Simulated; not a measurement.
Migration: Na started in the widest void in zincblende InP, 65 atoms, charge +1

Theory: DFT, PBEsol, PAW, plane waves.

Command:

```sh
dft run in.yaml --threads 8 --pin off --max-ram 118750MiB --runs-dir r --events-out ev --progress --plain --backend cuda --devices 0, --max-vram 170GiB
```

The input less its lattice and atoms:

```yaml
crystal:
  symmetry: { detect: false }
kpoints:
  mp_grid: { grid: [1, 1, 1], shift: [0.25, 0.25, 0.25] }
hamiltonian:
  xc: pbesol
total_charge: 1
scf:
  occupations: { method: fermi_dirac, width: 0.01 }
neb:
  images: 5
  f_tol: 0.06
  max_iterations: 90
  relax_end_points: true
```

First end, relaxed:

```
In P Na
1.0
    11.75602    0.00000    0.00000
     0.00000   11.75602    0.00000
     0.00000    0.00000   11.75602
In P Na
32 32 1
Direct
  0.00055 0.00019 0.00027
  0.99761 0.99721 0.49758
  0.99763 0.49752 0.99728
  0.00079 0.49976 0.49983
  0.49792 0.99720 0.99728
  0.50015 0.00037 0.49986
  0.50014 0.49974 0.00048
  0.51206 0.51156 0.51173
  0.25024 0.24985 0.00059
  0.23910 0.23869 0.51118
  0.25157 0.75205 0.99743
  0.25023 0.74901 0.49979
  0.75242 0.25121 0.99746
  0.74945 0.24980 0.49982
  0.74978 0.74932 0.00038
  0.75283 0.75245 0.49803
  0.25017 0.00050 0.24988
  0.25156 0.99745 0.75208
  0.23905 0.51121 0.23873
  0.25025 0.49978 0.74911
  0.75238 0.99739 0.25125
  0.74977 0.00034 0.74944
  0.74944 0.49978 0.24988
  0.75281 0.49803 0.75250
  0.00086 0.24986 0.24993
  0.99777 0.25127 0.75212
  0.99774 0.75207 0.25127
  0.00072 0.74942 0.74945
  0.51151 0.23870 0.23881
  0.50012 0.24985 0.74915
  0.50007 0.74905 0.24991
  0.49836 0.75247 0.75250
  0.12514 0.12484 0.12486
  0.11749 0.11719 0.63136
  0.11747 0.63138 0.11717
  0.12520 0.62442 0.62449
  0.63167 0.11716 0.11721
  0.62479 0.12480 0.62451
  0.62476 0.62443 0.12488
  0.63307 0.63271 0.63272
  0.37506 0.37465 0.12670
  0.37508 0.37467 0.62255
  0.37479 0.87446 0.12553
  0.37489 0.87462 0.62385
  0.87482 0.37443 0.12555
  0.87498 0.37456 0.62385
  0.87496 0.87462 0.12388
  0.87515 0.87479 0.62561
  0.37504 0.12654 0.37471
  0.37482 0.12548 0.87451
  0.37509 0.62243 0.37477
  0.37495 0.62381 0.87468
  0.87479 0.12546 0.37450
  0.87502 0.12383 0.87469
  0.87500 0.62379 0.37460
  0.87520 0.62553 0.87483
  0.12700 0.37468 0.37471
  0.12590 0.37445 0.87450
  0.12586 0.87442 0.37451
  0.12421 0.87468 0.87468
  0.62291 0.37468 0.37474
  0.62418 0.37453 0.87470
  0.62414 0.87462 0.37458
  0.62596 0.87475 0.87484
  0.37542 0.37509 0.37508
```

The last end differs by the jump below and was relaxed too.

Atom 65 (Na) jumps. The converged band:

```tsv
image	path length (Å)	energy (eV)	x of the mover (Å)	y (Å)	z (Å)
0	0.00	0.000	4.413	4.410	4.410
1	0.47	0.148	4.615	4.611	4.209
2	0.95	0.517	4.871	4.867	3.952
3	1.42	0.714	5.136	5.132	3.685
4	1.92	0.480	5.417	5.413	3.402
5	2.42	0.024	5.687	5.683	3.131
6	2.92	-0.146	5.879	5.875	2.938
```

Highest image (3):

```
In P Na
1.0
    11.75602    0.00000    0.00000
     0.00000   11.75602    0.00000
     0.00000    0.00000   11.75602
In P Na
32 32 1
Cartesian
  11.7436 11.7392 11.7455
  0.0232 0.0188 5.8752
  11.7227 5.8523 11.7228
  11.7534 5.8808 5.8790
  5.8567 11.7183 11.7228
  5.8852 11.7489 5.8790
  5.8474 5.8430 11.7533
  6.0048 6.0002 6.1138
  2.8769 2.8725 11.7061
  2.9787 2.9743 5.8371
  2.9558 8.8618 11.7055
  2.8762 8.8627 5.9395
  8.8662 2.9514 11.7055
  8.8671 2.8718 5.9396
  8.7751 8.7707 0.0456
  8.8701 8.8657 5.8576
  2.9356 11.7494 2.9320
  2.9388 0.0203 8.7884
  2.7148 5.9991 2.8202
  2.9356 5.8800 8.8193
  8.8501 11.7194 2.9516
  8.8229 11.7387 8.8314
  8.8211 5.8445 2.9686
  8.8522 5.8572 8.8532
  11.7538 2.9313 2.9320
  0.0246 2.9345 8.7884
  11.7237 8.8457 2.9516
  11.7431 8.8185 8.8314
  6.0034 2.7104 2.8202
  5.8844 2.9312 8.8193
  5.8488 8.8168 2.9686
  5.8615 8.8478 8.8532
  1.4442 1.4399 1.4686
  1.5087 1.5044 7.3001
  1.3695 7.4505 1.3517
  1.4437 7.3378 7.3684
  7.4548 1.3651 1.3517
  7.3421 1.4393 7.3684
  7.2959 7.2916 1.5163
  7.4681 7.4637 7.4495
  4.3375 4.3331 1.4013
  4.4313 4.4269 7.3497
  4.4062 10.2808 1.4695
  4.4109 10.2928 7.3512
  10.2852 4.4018 1.4695
  10.2971 4.4066 7.3512
  10.2702 10.2659 1.4503
  10.3152 10.3108 7.3503
  4.4320 1.4583 4.3800
  4.4075 1.4564 10.2697
  4.3409 7.4082 4.4747
  4.4075 7.3389 10.2826
  10.2967 1.4563 4.4024
  10.3151 1.4629 10.2526
  10.2871 7.3403 4.4038
  10.2698 7.3578 10.3043
  1.4627 4.4277 4.3800
  1.4608 4.4031 10.2697
  1.4607 10.2923 4.4024
  1.4673 10.3107 10.2526
  7.4125 4.3364 4.4746
  7.3433 4.4031 10.2825
  7.3448 10.2827 4.4038
  7.3622 10.2653 10.3042
  5.1362 5.1319 3.6852
```

What are the barriers forward and back?

0.714 eV forward and 0.860 eV back, at the single k point (¼, ¼, ¼) without its symmetry partners and without charge corrections. The two differ because the ends are different sites or relaxed into different distortions; from the lower end the barrier is the larger one. The one k point singles out an axis, so the ends can be distorted along it and jumps that symmetry makes equal can differ. The highest image climbed; that it is a first-order saddle isn't proved.

Time: 20 s of wall time on one NVIDIA GB200 with 8 processor threads, on a host shared with other runs; peak host memory 3 GiB.
